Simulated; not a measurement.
A 12-atom cell of ZrTi3O8 built on tetragonal HfO2 (no longer in that coordination), 12 atoms and 96 valence electrons in a cell of about 131 Å³, was run 10 times, each time on 1 × NVIDIA H100 80GB HBM3 with 2 threads of AMD EPYC 7R13 Processor (Zen 3), with other jobs on the host. The times are single readings and vary with the host's load.

| run | k mesh | irreducible k | cutoff (eV) | plane waves | bands | SCF iterations | wall time | peak host memory (GiB) |
| --- | --- | --- | --- | --- | --- | --- | --- | --- |
| relaxation, PBE | 6×4×6 | 48 | 420 | 2993 | 60 | 336 | 79 s | 1.3 |
| relaxation, r2SCAN | 6×4×4 | 36 | 500 | 3347 | 60 | 106 | 64 s | 1.3 |
| bands, PBE | 8×4×6 | 60 | 420 | 2571 | 55 | 9 | ? | ? |
| single point, r2SCAN | 8×4×6 | 60 | 500 | 3347 | 55 | 10 | 4.7 s | 1.5 |
| single point, HSE06 | 4×2×4 | 18 | 420 | 2571 | 55 | 26 | ? | ? |
| single point, PBE+SOC | 8×4×6 | 60 | 420 | 2571 | 110 | 13 | ? | ? |
| field response, r2SCAN | 6×4×4 | 52 | 500 | 3347 | 60 | 19 | 88 s | 3.8 |
| relaxation, PBEsol | 6×4×4 | 36 | 420 | 2555 | 60 | 192 | ? | ? |
| Γ phonons, PBEsol | 6×4×4 | 52 | 420 | 2555 | 60 | 21 | ? | ? |
| single point, PBE0 | 4×2×4 | 18 | 420 | 2571 | 55 | 25 | 48 s | 2.6 |

Task: What time and memory did the runs marked ? need?

Result:

| run | wall time | peak host memory (GiB) |
| --- | --- | --- |
| Γ phonons, PBEsol | 49 s | 3.3 |
| single point, PBE+SOC | 8.7 s | 1.3 |
| bands, PBE | 9 s | 1.2 |
| single point, HSE06 | 47 s | 2.6 |
| relaxation, PBEsol | 3.2 min | 1.2 |

Only the levels marked +SOC include spin-orbit coupling.
